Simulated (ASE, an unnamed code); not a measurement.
**Convergence of a linear-scaling basis for CdS(110) slab, H on both faces (300 atoms)**

Aim: test how closely localised support functions follow the reference on CdS(110) slab, H on both faces (300 atoms), and at what cost. A setting counts as converged where the r.m.s. difference of forces stays under 1 % of the r.m.s. force.

Main program and level: unnamed code; Kohn-Sham DFT, PBE, PAW (set soft_2), plane waves.

## 1. The structure

The cell holds 300 atoms: 120 Cd, 120 S and 60 H. Its edges and angles: a = 20.570 Å, b = 17.454 Å, c = 29.175 Å, α = 90.0°, β = 90.0°, γ = 90.0°. It derives from CdS (zinc-blende). Zinc-blende CdS (a = 5.818 Å), (110) slab of 8 atomic planes, 5 x 3 surface cells, H on the broken bonds of both faces, 12 Å of vacuum; displaced by a Gaussian of 0.02 Å. Regions: slab, 240 atoms (120 Cd and 120 S); hydrogen, 60 atoms (60 H). Vacuum lies along c.

Limits known from the start: Caps of real hydrogen don't mimic the fractional bonds of a polar compound, so surface states and strained caps may belong to the model. Beside vacuum, support functions can miss their usual error bounds without a warning. Sampling is at Γ alone, for a cell whose shortest periodic width is 17 Å.

## 2. Plane-wave single point

The first run fixes the reference, at a cutoff of 420 eV.

Contents of input.yaml:

```yaml
crystal:
  lattice:
    - [20.56974, 0.0, 0.0]
    - [0.0, 17.454, 0.0]
    - [0.0, 0.0, 29.1749]
  atoms:
    - { symbol: Cd, position: [0.89885, 0.18151, 0.25277] }
    - { symbol: S, position: [0.00035, 0.09863, 0.25439] }
    - { symbol: Cd, position: [0.00013, 0.01224, 0.32294] }
    - { symbol: S, position: [0.90043, 0.26482, 0.32445] }
    - { symbol: Cd, position: [0.90053, 0.18002, 0.39519] }
    - { symbol: S, position: [0.00163, 0.09915, 0.39375] }
    - { symbol: Cd, position: [0.00062, 0.01297, 0.4652] }
    - { symbol: S, position: [0.89988, 0.26374, 0.4646] }
    - { symbol: Cd, position: [0.90082, 0.18074, 0.53542] }
    - { symbol: S, position: [0.99969, 0.09826, 0.5344] }
    - { symbol: Cd, position: [0.99719, 0.01143, 0.60606] }
    - { symbol: S, position: [0.89836, 0.26424, 0.60499] }
    - { symbol: Cd, position: [0.89824, 0.18156, 0.67604] }
    - { symbol: S, position: [0.99972, 0.09739, 0.67673] }
    - { symbol: Cd, position: [0.99988, 0.01418, 0.74493] }
    - { symbol: S, position: [0.89751, 0.26422, 0.74705] }
    - { symbol: Cd, position: [0.10021, 0.17911, 0.25216] }
    - { symbol: S, position: [0.20051, 0.09729, 0.25277] }
    - { symbol: Cd, position: [0.20072, 0.01252, 0.32364] }
    - { symbol: S, position: [0.09941, 0.26226, 0.3237] }
    - { symbol: Cd, position: [0.09961, 0.18074, 0.39396] }
    - { symbol: S, position: [0.2013, 0.09767, 0.39462] }
    - { symbol: Cd, position: [0.19961, 0.01506, 0.46266] }
    - { symbol: S, position: [0.09902, 0.26408, 0.46517] }
    - { symbol: Cd, position: [0.09986, 0.17985, 0.53591] }
    - { symbol: S, position: [0.19938, 0.09557, 0.53539] }
    - { symbol: Cd, position: [0.19971, 0.01337, 0.60528] }
    - { symbol: S, position: [0.09984, 0.26312, 0.60468] }
    - { symbol: Cd, position: [0.10169, 0.18154, 0.67573] }
    - { symbol: S, position: [0.1993, 0.0991, 0.67503] }
    - { symbol: Cd, position: [0.20166, 0.01414, 0.74647] }
    - { symbol: S, position: [0.1001, 0.26381, 0.74555] }
    [... 262 atom lines left out ...]
    - { symbol: H, position: [0.59974, 0.73476, 0.79491] }
    - { symbol: H, position: [0.50108, 0.88545, 0.78449] }
    - { symbol: H, position: [0.69865, 0.90265, 0.20643] }
    - { symbol: H, position: [0.80187, 0.71943, 0.2152] }
    - { symbol: H, position: [0.79955, 0.73817, 0.79495] }
    - { symbol: H, position: [0.69872, 0.88605, 0.78425] }
kpoints:
  mp_grid: { grid: [1, 1, 1] }
hamiltonian:
  xc: pbe
scf:
  occupations: { method: fermi_dirac, width: 0.025 }
output:
  forces: true
  populations: true
  dos:
    method: { smearing: { sigma: 0.08 } }
    de: 0.1
    projected:
      site_lists:
        Cd: [Cd]
        H: [H]
        S: [S]
        hydrogen: [240, 241, 242, 243, 244, 245, 246, 247, 248, 249, 250, 251, 252, 253, 254, 255, 256, 257, 258, 259, 260, 261, 262, 263, 264, 265, 266, 267, 268, 269, 270, 271, 272, 273, 274, 275, 276, 277, 278, 279, 280, 281, 282, 283, 284, 285, 286, 287, 288, 289, 290, 291, 292, 293, 294, 295, 296, 297, 298, 299]
  eigenvalues: true
```

Command:

```console
dft run input.yaml --threads 32 --pin off --max-ram 92160MiB --backend cuda --events-out ev --progress --plain --runs-dir out --max-vram 78GiB
```

Numbers of over 12 decimals in the logs are rounded to 6 here.

Log:

```text
Engine: dft, aarch64-unknown-linux-gnu
Pseudopotentials: kind: paw
Pseudopotential: Cd, paw, valence charge 20, recommended cutoff 420 eV (normal), Cd.paw
Pseudopotential: S, paw, valence charge 6, recommended cutoff 420 eV (normal), S.paw
Pseudopotential: H, paw, valence charge 1, recommended cutoff 420 eV (normal), H.paw
Functional definition: PBE
  parameter kappa = 0.804
  parameter beta = 0.066725
  exchange = pbe_x(kappa = kappa, mu = beta*pi^2/3)
  correlation = pbe_c(beta = beta)
device memory: the entry about to start is reckoned to put 37.4 GiB on a device that reports 156.2 GiB free (of which the cap on the GPU budget leaves the run 78.0 GiB)
GPU FFT provider: cuFFT
GPU libraries: cuBLAS 13.8.1, cuFFT 12.4.0, cuSOLVER 12.3.2
GPU matrix products: emulated (plane waves: as basis.precision tells), large ones in fixed point in workspaces of 1.00 GiB
Crystal: 300 atoms, lattice volume = 10474.496 Å³
Basis set: ecut = 420 eV, 204703 PW (Γ), exchange–correlation on 288×240×400 points (8 copies of the dense FFT grid, shifted against one another)
Bands: 1908, of which v1, the nominal top of the filled ones, is band 1590 counted from 1 (1589 counted from 0)
Symmetry: 1 space group operations
Space group: P1 (ITA 1), of the structure as read, at distance tolerance 2.2e-4 Å
k-points: 1
Non-local potential: Cd, projectors of the file, l = 0: 3, l = 1: 2, l = 2: 2, l = 3: 1
Non-local potential: S, projectors of the file, l = 0: 2, l = 1: 2, l = 2: 2
Non-local potential: H, projectors of the file, l = 0: 2, l = 1: 1
PAW form: soft (Blöchl's): semilocal exchange-correlation on the pseudo side does not see the compensation charge
PAW one-centre angular grid: Cd, 590 points (default); XC on 64 Gauss nodes
PAW one-centre angular grid: S, 110 points (default); XC on 64 Gauss nodes
PAW one-centre angular grid: H, 110 points (default); XC on 64 Gauss nodes
Initial density: superposition of atomic densities (neutral atoms: chi_scale 0, normalization atom), corrected by the library's trained network
Initial wavefunctions: pseudopotential atomic-orbital guess
GPU buffer pool allocated for 3456000 grid points (all kernels)
GPU transforms: local potential and band sums: pruned to the plane-wave sphere, on 144×120×200
GPU projectors: on the FFT box's points about the atoms, with room for 1975740 of them (16 bands a pass); a geometry past the room, sums that fail their trial, or a want of GPU memory keeps the tables, and a block in half precision can take them where they are the faster
Functional: x = pbe(κ = 0.804, μ = 0.219515), c = pbe(β = 0.066725)
SCF iter   1: F=—  HF=-1099844.387733 eV  |F-HF|=—  |Δ(HF+E_count)|=         —  Δρ=1.56e-3  dr2=3.29e0  ethr=1.77e-3  ⟨swp⟩=7.0  Hψ=7709  notcnv=0  defer=153
preconditioner: auto → Resta (q_TF=auto, 2.237 Å⁻¹)  ε∞=3.3  [insulator: Δε(μ)=1.571 eV  Ē_g=11.172 eV  σ=0.025 eV  W_gap=1.00  n_scr=1978 (ndim 8)  ℏωp=17.1 eV  f_vac=0.409  D(μ)=0.00/eV (n_scr^D=0)  ε∞_Penn≈3.3  vacuum switching on, ρ_ref=9.1e-3 e/Å³]
SCF iter   2: F=—  HF=-1099843.764952 eV  |F-HF|=—  |Δ(HF+E_count)|=   6.23e-1  Δρ=9.36e-4  dr2=1.66e-1  ethr=1.04e-4  ⟨swp⟩=3.0  Hψ=2391  notcnv=0  defer=314
SCF iter   3: F=—  HF=-1099843.798484 eV  |F-HF|=—  |Δ(HF+E_count)|=   3.35e-2  Δρ=4.97e-4  dr2=3.56e-2  ethr=5.22e-6  ⟨swp⟩=2.0  Hψ=2153  notcnv=0  defer=314
SCF iter   4: F=—  HF=-1099843.838127 eV  |F-HF|=—  |Δ(HF+E_count)|=   3.96e-2  Δρ=1.07e-4  dr2=1.85e-3  ethr=1.12e-6  ⟨swp⟩=2.0  Hψ=2704  notcnv=0  defer=314
SCF iter   5: F=—  HF=-1099843.767125 eV  |F-HF|=—  |Δ(HF+E_count)|=   7.10e-2  Δρ=3.78e-5  dr2=2.11e-4  ethr=5.82e-8  ⟨swp⟩=2.0  Hψ=2601  notcnv=0  defer=314
SCF iter   6: F=—  HF=-1099843.890216 eV  |F-HF|=—  |Δ(HF+E_count)|=   1.23e-1  Δρ=1.52e-5  dr2=3.46e-5  ethr=6.65e-9  ⟨swp⟩=2.0  Hψ=3018  notcnv=0  defer=314
SCF iter   7: F=—  HF=-1099843.889011 eV  |F-HF|=—  |Δ(HF+E_count)|=   1.20e-3  Δρ=4.66e-6  dr2=2.67e-6  ethr=1.09e-9  ⟨swp⟩=3.0  Hψ=2991  notcnv=0  defer=314
SCF iter   8: F=—  HF=-1099843.889014 eV  |F-HF|=—  |Δ(HF+E_count)|=   3.15e-6  Δρ=1.99e-6  dr2=4.44e-7  ethr=8.39e-11  ⟨swp⟩=2.0  Hψ=3092  notcnv=0  defer=314
SCF iter   9: F=-1099843.889014 eV  HF=-1099843.889014 eV  |F-HF|=1.07e-8  |Δ(HF+E_count)|=   8.13e-8  Δρ=5.04e-7  dr2=3.58e-8  ethr=3.14e-12  ⟨swp⟩=23.0  Hψ=13266  notcnv=0
SCF 1 converged in 9 iterations: F = -1099843.889014 eV  dr2 = 3.58e-8
  greatest PAW one-centre occupation: 1.000 electrons in one spin orbital (limit 2), on the Cd atom at site 176 (counted from 0), in its partial waves of l = 0
SCF converged after 9 iterations
Free energy (F): -1099843.889014 eV
Harris-Foulkes:  -1099843.889014 eV  (|F-HF|=1.07e-8)
Internal energy: -1099843.889014 eV  (E = F + TS)
E sigma→0 (E₀):  -1099843.889014 eV
Fermi energy:    2.314629 eV
--- Per-component energies (eV) ---
  E_band       = -78400.468012
  E_kinetic    = 74273.364248
  E_local      = -2751304.990900  (includes V_loc(G=0)·N_el)
  E_nonlocal   = 7519.126102
  E_hartree    = 1347162.978294
  E_xc         = -33417.359068
  E_vxc        = -37802.797732  (∫ρ·V_xc dr)
  E_paw        = -562050.030206  (= ΣΔE_a)
  E_vpaw       = -65411.195090  (= ΣTr[D̂ρ^β])
  E_aug_tail   = -0.067092  (compensation charges beyond the density's cutoff)
  E_ewald      = 817973.089607
  E_smearing   = -0.000000  (= −TS)
  E_closure    = -0.000000  (closes the sum)
  Σ components = -1099843.889014   (vs F -1099843.889014, Δ=0.00e0)
--- Forces (eV/Å), atoms counted from 1 ---
[... 300 lines of forces left out ...]
  max |Σ_I F_I| component: 5.22e-5 eV/Å
--- Band table (eV) ---
[... left out ...]
--- Löwdin populations: 300 sites ---
  site symbol       q [e]
[... 300 lines, one an atom, left out ...]
  spilling = 0.008155 (of n_electrons = 3180.000000)
```

Run time: 10 s. Hardware: 1 × NVIDIA GB200 with 32 threads of Arm Neoverse V2, shared host; peak memory 4 GiB.

That memory is the host's; the program planned up to 37.4 GiB on the GPU. Forces of this run were stored rounded, and per-atom blocks of the log weren't kept.

The run gave:

- free energy: -1099843.8890 eV
- free energy per atom: -3666.1463 eV/atom
- SCF cycles: 9
- r.m.s. force component: 0.374 eV/Å
- longest force: 1.855 eV/Å
- Fermi energy: 2.315 eV
- gap (highest filled to lowest empty level): 1.345 eV
- spilling of the projection: 0.008155

Length of the force by element:

```
element  coordination  atoms  mean length of the force (eV/Å)  spread   least  most
     Cd           all    120                            0.514   0.400  0.0401  1.86
      H           all     60                            0.540   0.350  0.0616  1.32
      S           all    120                            0.550   0.339  0.0669  1.60
```

Löwdin charges by element (they lack the spilled electrons, 0.086 e an atom on average):

```
element  coordination  atoms  mean charge (e)  spread   least    most
     Cd           all    120             1.26  0.0254    1.21    1.29
      H           all     60           -0.147   0.346  -0.503   0.204
      S           all    120           -0.971   0.198   -1.10  -0.619
```

By region:

```
  region  atoms  mean length of the force (eV/Å)
    slab    240                            0.532
hydrogen     60                             0.54
```

Density of states as counts of states in windows of 1 eV (from the Fermi level), total and some projections:

```
from (eV)  to (eV)  total   Cd d    S p  Cd s   S s
      -18      -15    0.0    0.0    0.0   0.0   0.0
      -15      -14   53.3    1.6    0.3   2.7  39.9
      -14      -13   75.4    4.5    0.1   9.3  60.0
      -13      -12  111.4   10.2    0.1   6.1  94.5
      -12       -9    0.0    0.0    0.0   0.0   0.0
       -9       -8  948.4  896.1   41.6   3.5   2.4
       -8       -7  251.4  233.7    5.3   2.2   7.9
       -7       -6   38.3    5.6   19.2   4.7   2.0
       -6       -5   64.5    4.4   39.6  13.5   2.2
       -5       -4  135.7    7.7   83.9  34.2   5.2
       -4       -3  127.3    8.2  100.8   7.6   3.6
       -3       -2  259.2   15.9  223.0   4.9   2.1
       -2       -1   97.8    6.9   83.1   0.9   0.4
       -1        0   57.2    3.2   17.2   3.1   0.4
        0        1    2.0    0.0    0.2   1.1   0.4
        1        2   15.9    0.1    3.2   8.1   2.3
        2        3   86.1    0.2   14.7  35.0   6.9
        3        4  166.3    0.4   30.6  48.3   5.5
```

The curve was stored every 0.10 eV, coarse against its broadening of 0.08 eV, so these counts are rough.

The stored curve holds about 2220 of the 3180 electrons; the rest, give or take the few that broadening carries across the Fermi level, lie in deeper levels below its range.

Not all projections were asked for or kept, so they needn't add up to the total.

The levels nearest the highest filled one (over half full), pooled over k-points and spins:

```
level less the highest filled one (eV)  occupation
                               -0.0831           2
                               -0.0688           2
                               -0.0531           2
                               -0.0261           2
                               -0.0071           2
                                     0           2
                                  1.35           0
                                  2.17           0
                                  2.27           0
                                  2.28           0
                                  2.45           0
                                  2.45           0
```

Mean Löwdin charges: Cd +1.26, H -0.15, S -0.97 e (they miss 0.82 % of the electrons, so they add up to more than the cell's charge). The largest share in the top eV of filled states is S p (59 % of the projected weight), and in the lowest eV of empty states Cd s (54 % of the projected weight).

## 3. Local order

Bonds and neighbours are counted at the geometry of the runs.

Normalised to the volume that the atoms fill. Pair distribution functions g(r), in bins of 0.2 Å:

```
r (Å)  total  Cd-Cd   Cd-S  Cd-H    S-S   S-H   H-H
 1.30   1.01   0.00   0.00  0.00   0.00  6.30  0.00
 1.50   0.00   0.00   0.00  0.00   0.00  0.00  0.00
 1.70   0.63   0.00   0.00  3.94   0.00  0.00  0.00
 1.90   0.00   0.00   0.00  0.00   0.00  0.00  0.00
 2.10   0.00   0.00   0.00  0.00   0.00  0.00  0.00
 2.30   0.00   0.00   0.00  0.00   0.00  0.00  0.00
 2.50   4.33   0.00  13.51  0.00   0.00  0.00  0.00
 2.70   0.01   0.00   0.03  0.00   0.00  0.00  0.00
 2.90   0.00   0.00   0.00  0.00   0.00  0.00  0.00
 3.10   0.08   0.00   0.00  0.49   0.00  0.00  0.00
 3.30   0.78   0.00   0.00  2.81   0.00  0.00  8.31
 3.50   0.46   0.00   0.00  0.00   0.00  2.84  0.00
 3.70   0.05   0.00   0.00  0.00   0.00  0.00  1.28
 3.90   0.20   0.00   0.00  0.00   0.00  0.00  4.96
 4.10   4.88  14.16   0.00  0.02  14.23  0.68  5.42
 4.30   0.70   0.04   0.00  1.26   0.02  3.05  0.00
 4.50   0.37   0.00   0.00  2.30   0.00  0.02  0.00
 4.70   0.71   0.00   2.24  0.00   0.00  0.00  0.00
 4.90   2.53   0.00   7.87  0.08   0.00  0.00  0.00
 5.10   0.15   0.00   0.00  0.53   0.00  0.42  0.00
 5.30   0.40   0.00   0.00  0.68   0.00  1.82  0.00
 5.50   0.13   0.00   0.00  0.61   0.00  0.22  0.00
 5.70   0.41   0.94   0.00  0.48   0.92  0.00  0.92
 5.90   0.87   2.45   0.00  0.10   2.47  0.00  1.79
 6.10   0.14   0.00   0.00  0.85   0.00  0.00  0.00
 6.30   1.86   0.00   5.44  0.00   0.00  0.77  0.00
 6.50   0.20   0.00   0.13  0.60   0.00  0.38  0.00
 6.70   0.53   0.00   0.00  0.98   0.00  1.80  2.04
```

Bonds by pair of elements; cutoffs follow the first minimum of g(r), held within bounds set by covalent radii, and pairs that aren't listed don't count as bonded:

```
pair A-B  cutoff (Å)  bonds  mean length (Å)  spread (Å)  shortest (Å)  B about A  A about B
    Cd-S        2.98    450             2.52        0.03          2.43       3.75       3.75
    Cd-H        2.12     30             1.71       0.031          1.64       0.25        0.5
     S-H         1.7     30             1.34       0.026          1.30       0.25        0.5
```

How many atoms have how many bonded neighbours:

```
element  mean   1    4
     Cd     4   0  120
      H     1  60    0
      S     4   0  120
```

Bond angles, per cent of each kind in bins of 5°:

```
angle (°)  Cd-S-Cd  S-Cd-S  Cd-S-H  H-Cd-S
  105–110     68.9    68.9    70.0    67.8
  110–115     31.1    31.1    30.0    32.2
```

Bond angles (no mean is given where the spread exceeds 20°):

```
  angle  count  mean (°)  spread (°)
Cd-S-Cd    630       110         1.1
 S-Cd-S    630       110         1.1
 Cd-S-H     90       109         1.6
 H-Cd-S     90       109         1.3
```

By these cutoffs all Cd atoms have 4, all H atoms have 1 and all S atoms have 4 bonded neighbours. The Cd-S-Cd angle averages 110° with a spread of 1.1°.

(Part 1 of 2 ends here.)

[Logs are printed without paths, hosts, clocks, repeated set-up lines and the standing remarks that a program may print on its own settings, such as how far it seeks lower states.]

[Hosts, paths, dates, database ids (printed as entryN), source tags and the programs' standing remarks are cut or masked in the printed files.]
